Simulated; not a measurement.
Recipe of this trial structure of TaF4: random cell by space group and Wyckoff sites (Immm, No. 71). Its size is a rough estimate.

```yaml
crystal:
  lattice:
    - [-1.82808, 2.99385, 3.02133]
    - [1.82808, -2.99385, 3.02133]
    - [1.82808, 2.99385, -3.02133]
  atoms:
    - { symbol: Ta, position: [0.00000, 0.00000, 0.00000] }
    - { symbol: F, position: [0.00000, 0.00000, 0.50000] }
    - { symbol: F, position: [0.00000, 0.50000, 0.00000] }
    - { symbol: F, position: [0.50000, 0.50000, 0.50000] }
    - { symbol: F, position: [0.50000, 0.00000, 0.00000] }
```

Level of theory: DFT PBE, scalar-relativistic, plane waves, PAW. Cutoff 420 eV, Gaussian smearing, Γ-centred meshes. Cell and atoms relax first on a coarse mesh, the cell is then made exact in the group found at 0.06 to 0.08 Å, and last on a converged mesh; the steps can't lower the symmetry of their start. No spin polarisation.

A guess keeps its type if space group and coordination stay and the shape of the cell changes little (axis ratios within about 15 %, angles within 6°); the volume may change.

Question: Will the relaxed cell still be of the starting type?

Answer: It doesn't keep its type. The symmetry goes from Immm (No. 71) to Im-3m (No. 229). The volume per atom shrinks by 14.4 %, from 13.2 to 11.3 Å³. The shortest distance goes from 1.83 Å (F–F) to 2.10 Å (Ta–F). Counting neighbours within 15 % of an atom's shortest distance, the start has F 2, Ta 8 and the end F 2, Ta 8. In detail, at the end Ta is surrounded by 8 F at 2.10 Å; F has 2 Ta at 2.10 Å and 6 F at 2.42 Å.

```
CELL_PARAMETERS angstrom
-2.41937 2.41937 2.41937
2.41937 -2.41937 2.41937
2.41937 2.41937 -2.41937
ATOMIC_POSITIONS crystal
Ta 0.00000 0.00000 0.00000
F 0.00000 0.00000 0.50000
F 0.00000 0.50000 0.00000
F 0.50000 0.50000 0.50000
F 0.50000 0.00000 0.00000
```

Energies over the elements count from the elements' standard structures at the same level (F₂ as a molecule), with no fitted energy shifts.

Question: At what energy does it end?

Answer: −2.77 eV/atom.

The last run used a 10×10×10 mesh for its 5-atom cell and Gaussian smearing of 0.10 eV. These runs have no spin–orbit coupling, which can matter for Ta. An odd number of electrons in the primitive cell allows no gap without spin; a larger cell or a magnetic state could open one. A structure relaxed within its symmetry needn't be a true minimum. Another cell of the same search, in Pbam, lies 145 meV/atom lower, so this cell isn't the stable form at this level.

Wall-clock times, where recorded: PBE single point (2 runs, 5 atoms), 4.5 s each; PBE cell relaxation (3 runs, 5 to 10 atoms), 6.3 to 68 s each. They ran on one thread of Arm Neoverse V2. Launch command: `dft run input.yaml --threads 1 --pin off --max-ram 2560MiB --backend cpu --events-out ev --progress --plain --runs-dir out`. The times give a sense of scale, and aren't a controlled comparison. The hosts were shared, and the program was a development build.
